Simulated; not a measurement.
B₃SbAs₂, ordered on the zincblende lattice (P3m1) with 6 atoms a cell at its r2SCAN geometry, run at 4 levels of theory. (Calculated; non-magnetic; the phase may be known or hypothetical.)

The PBE+SOC input:
```yaml
crystal:
  lattice:
    - [3.4986605194, 0.0, 0.0]
    - [-1.7493302597, 3.029928889, 0.0]
    - [0.0, 0.0, 8.5788212809]
  atoms:
    - { symbol: As, position: [0.0, 0.0, 0.0049011444] }
    - { symbol: As, position: [0.3333333333, 0.6666666667, 0.3249697059] }
    - { symbol: Sb, position: [0.6666666667, 0.3333333333, 0.6685526247] }
    - { symbol: B, position: [0.3333333333, 0.6666666667, 0.083216696] }
    - { symbol: B, position: [0.6666666667, 0.3333333333, 0.4027912504] }
    - { symbol: B, position: [0.0, 0.0, 0.7655685785] }
kpoints:
  mp_grid: { grid: [12, 12, 4] }
  band_path:
    path:
      - [0.0, 0.0, 0.0]
      - [0.5, 0.0, 0.0]
      - [0.3333333333, 0.3333333333, 0.0]
      - [0.0, 0.0, 0.5]
      - [0.5, 0.0, 0.5]
      - [0.3333333333, 0.3333333333, 0.5]
      - [0.0, 0.398438, 0.208333]
    npoints: 1
hamiltonian:
  xc: pbe
scf:
  occupations: { method: fermi_dirac, width: 0.02 }
  n_extra_bands: 10
magnetization:
  noncollinear: true
  spin_orbit: true
output:
  forces: true
  stress: true
  eigenvalues: true
```

Main results, then, where recorded, the levels near the gap in eV from the Fermi energy (columns number the bands from 0), one row a point of the path (Γ, M, K, A, L, H, (0, 0.398, 0.208)):
```
Crystal: 6 atoms, lattice volume = 90.941 Å³
Symmetry: 6 space group operations + 6 with time reversal
Magnetic group: BNS 156.50 (UNI 1280)
```
```
Basis set: ecut = 420 eV, 1811 PW (Γ)
Bands: 64, of which v1, the nominal top of the filled ones, is band 54 counted from 1 (53 counted from 0)
k-points: 69 of 576 (time reversal used)
Free energy (F): -16666.165167 eV
Fermi energy:    11.510444 eV
--- Forces (eV/Å), atoms counted from 1 ---
  atom   1  As      0.00000      0.00000      0.04294
  atom   2  As      0.00000      0.00000      0.04432
  atom   3  Sb      0.00000      0.00000    -0.07662
  atom   4  B       0.00000      0.00000    -0.03264
  atom   5  B       0.00000      0.00000    -0.00402
  atom   6  B       0.00000      0.00000      0.02600
--- Stress (GPa, compression-positive) ---
        1.769933       0.000000       0.000000
        0.000000       1.769933       0.000000
        0.000000       0.000000       1.852601
  P = ⅓ Tr σ = 1.7975 GPa (17.975 kbar)
```
```tsv
band_48	band_49	band_50	band_51	band_52	band_53	band_54	band_55	band_56	band_57	band_58	band_59
-0.860	-0.860	-0.477	-0.477	-0.319	-0.319	1.132	1.132	1.729	1.729	2.221	2.221
-4.036	-4.036	-3.397	-3.397	-2.732	-2.732	0.475	0.475	0.641	0.641	1.796	1.796
-3.861	-3.826	-3.708	-3.651	-3.276	-3.268	1.403	1.442	1.628	1.631	1.633	1.643
-1.631	-1.631	-0.874	-0.874	-0.641	-0.641	1.136	1.136	1.705	1.705	2.892	2.892
-3.939	-3.939	-2.512	-2.512	-2.227	-2.227	0.706	0.706	1.056	1.056	1.774	1.774
-4.545	-4.545	-4.517	-4.460	-4.083	-4.066	3.057	3.097	3.305	3.322	3.403	3.405
-3.531	-3.526	-2.600	-2.553	-2.308	-2.302	0.321	0.321	1.228	1.233	1.568	1.582
```

With PBE+SOC the valence top lies at Γ and the conduction bottom at k = (0, 0.398, 0.208), 0.64 eV higher; the smallest vertical gap, at Γ, is 1.45 eV.

Question: In the first input these blocks are replaced (the band path and keys that only write files left aside):
```yaml
hamiltonian:
  xc: r2scan
scf:
  occupations: { method: fixed }
  n_extra_bands: 5
```
(magnetization left out)
What comes out?

Answer:
```
Basis set: ecut = 500 eV, 2287 PW (Γ)
Bands: 32, of which v1, the nominal top of the filled ones, is band 27 counted from 1 (26 counted from 0)
k-points: 69 of 576 (time reversal used)
Free energy (F): -16697.345990 eV
Fermi energy:    11.058826 eV
--- Forces (eV/Å), atoms counted from 1 ---
  atom   1  As      0.00000      0.00000      0.00143
  atom   2  As      0.00000      0.00000      0.00047
  atom   3  Sb      0.00000      0.00000    -0.00142
  atom   4  B       0.00000      0.00000    -0.00005
  atom   5  B       0.00000      0.00000      0.00048
  atom   6  B       0.00000      0.00000    -0.00088
--- Stress (GPa, compression-positive) ---
       -0.008944       0.000000       0.000000
        0.000000      -0.008944       0.000000
        0.000000       0.000000       0.013865
  P = ⅓ Tr σ = -0.0013 GPa (-0.013 kbar)
```
```tsv
band_24	band_25	band_26	band_27	band_28	band_29
-0.418	0.000	0.000	1.736	2.361	2.926
-3.831	-3.192	-2.479	1.004	1.244	2.413
-3.649	-3.478	-3.054	2.032	2.228	2.255
-1.390	-0.362	-0.362	1.737	2.334	3.566
-3.758	-2.192	-1.993	1.273	1.641	2.404
-4.348	-4.325	-3.888	3.788	4.036	4.144
-3.325	-2.255	-2.071	0.863	1.835	2.188
```
With r2SCAN the valence top lies at Γ and the conduction bottom at k = (0, 0.398, 0.208), 0.86 eV higher; the smallest vertical gap, at Γ, is 1.74 eV. The mean stress is close to zero (0.00 GPa).

HSE06. Against the first input these blocks differ (the band path and keys that only write files left aside):
```yaml
kpoints:
  mp_grid: { grid: [6, 6, 2] }
hamiltonian:
  xc: hse06
scf:
  occupations: { method: fixed }
  n_extra_bands: 5
```
(magnetization left out)

```
Basis set: ecut = 420 eV, 1811 PW (Γ)
Bands: 32, of which v1, the nominal top of the filled ones, is band 27 counted from 1 (26 counted from 0)
k-points: 14 of 72 (time reversal used)
Exchange kernel: α = 0.2500, screened, ω = 0.2079 Å⁻¹, Wigner–Seitz truncation, v(0) = 1043.7212 eV·Å³, q-mesh 6×6×2
hybrid outer 1: dexx = +1.470e-2 eV, tail = 1.08e-4 eV
hybrid outer 2: dexx = +8.802e-7 eV, tail = 3.55e-8 eV, Δε = 1.48e-3 eV, ΔF = 1.62e-3 eV/Å
Free energy (F): -16670.712668 eV
Fermi energy:    10.775157 eV
--- Forces (eV/Å), atoms counted from 1 ---
  atom   1  As      0.00000      0.00000      0.01687
  atom   2  As      0.00000      0.00000      0.02365
  atom   3  Sb      0.00000      0.00000      0.01039
  atom   4  B       0.00000      0.00000    -0.01742
  atom   5  B       0.00000      0.00000      0.00897
  atom   6  B       0.00000      0.00000    -0.04246
--- Stress (GPa, compression-positive) ---
       -1.179362       0.000000       0.000000
        0.000000      -1.179362       0.000000
        0.000000       0.000000      -1.486353
  P = ⅓ Tr σ = -1.2817 GPa (-12.817 kbar)
```
```tsv
band_24	band_25	band_26	band_27	band_28	band_29
-0.426	0.000	0.000	2.299	2.963	3.557
-3.939	-3.276	-2.562	1.432	1.670	2.936
-3.764	-3.596	-3.135	2.471	2.699	2.727
-1.402	-0.352	-0.352	2.303	2.928	4.207
-3.885	-2.244	-2.052	1.732	2.110	2.906
-4.503	-4.475	-4.006	4.234	4.522	4.683
-3.425	-2.300	-2.130	1.293	2.286	2.689
```

With HSE06 the valence top lies at Γ and the conduction bottom at k = (0, 0.398, 0.208), 1.29 eV higher; the smallest vertical gap, at Γ, is 2.30 eV. With the atoms held, the mean pressure is -1.3 GPa (compression positive). The stress of a hybrid is loosely converged here.

Question: In the first input these blocks are replaced (the band path and keys that only write files left aside):
```yaml
kpoints:
  mp_grid: { grid: [6, 6, 2] }
hamiltonian:
  xc: pbe0
scf:
  occupations: { method: fixed }
  n_extra_bands: 5
```
(magnetization left out)
What comes out?

Answer:
```
Basis set: ecut = 420 eV, 1811 PW (Γ)
Bands: 32, of which v1, the nominal top of the filled ones, is band 27 counted from 1 (26 counted from 0)
k-points: 14 of 72 (time reversal used)
hybrid outer 1: dexx = +2.113e-2 eV, tail = 1.36e-4 eV
hybrid outer 2: dexx = +2.472e-6 eV, tail = 6.19e-8 eV, Δε = 2.11e-3 eV, ΔF = 1.25e-3 eV/Å
Free energy (F): -16670.002364 eV
Fermi energy:    10.450258 eV
--- Forces (eV/Å), atoms counted from 1 ---
  atom   1  As      0.00000      0.00000      0.01777
  atom   2  As      0.00000      0.00000      0.02233
  atom   3  Sb      0.00000      0.00000      0.01419
  atom   4  B       0.00000      0.00000    -0.01841
  atom   5  B       0.00000      0.00000      0.01200
  atom   6  B       0.00000      0.00000    -0.04782
--- Stress (GPa, compression-positive) ---
       -1.310717       0.000000       0.000000
        0.000000      -1.310717       0.000000
        0.000000       0.000000      -1.589401
  P = ⅓ Tr σ = -1.4036 GPa (-14.036 kbar)
```
```tsv
band_24	band_25	band_26	band_27	band_28	band_29
-0.428	0.000	0.000	2.967	3.635	4.221
-3.997	-3.320	-2.602	2.105	2.340	3.616
-3.812	-3.645	-3.176	3.143	3.374	3.404
-1.418	-0.362	-0.362	2.971	3.594	4.892
-3.936	-2.274	-2.082	2.406	2.782	3.580
-4.567	-4.537	-4.064	4.927	5.218	5.385
-3.470	-2.311	-2.160	1.953	2.961	3.360
```
The PBE0 gap is indirect, 1.95 eV (Γ to k = (0, 0.398, 0.208)), below the direct gap of 2.97 eV at Γ. With the atoms held, the mean pressure is -1.4 GPa (compression positive). (The program warns that its thresholds are loose for a hybrid's stress.)

The hybrids run on coarser meshes, which limits their stresses and small splittings of levels.

Totals of different functionals, or with and without spin-orbit coupling, can't be compared.

Only the levels marked +SOC include spin-orbit coupling.

Timing: 7 timed runs behind this (inputs of 6 atoms) needed 8.5 to 67 s of wall time each (median 38 s), on 4 threads of Arm Neoverse V1. Among them: PBE band structure, 8.5 s; r2SCAN single point, 14 s; PBE relaxation, 35 s; r2SCAN relaxation, 47 s; PBE0 single point, 66 s; HSE06 single point, 67 s. Launch command: `dft run input.yaml --threads 4 --pin off --max-ram 6451MiB --backend cpu --events-out ev --progress --plain --runs-dir out`. This isn't a like-for-like benchmark. The hosts were shared, so the times are rough. The program was a development build.
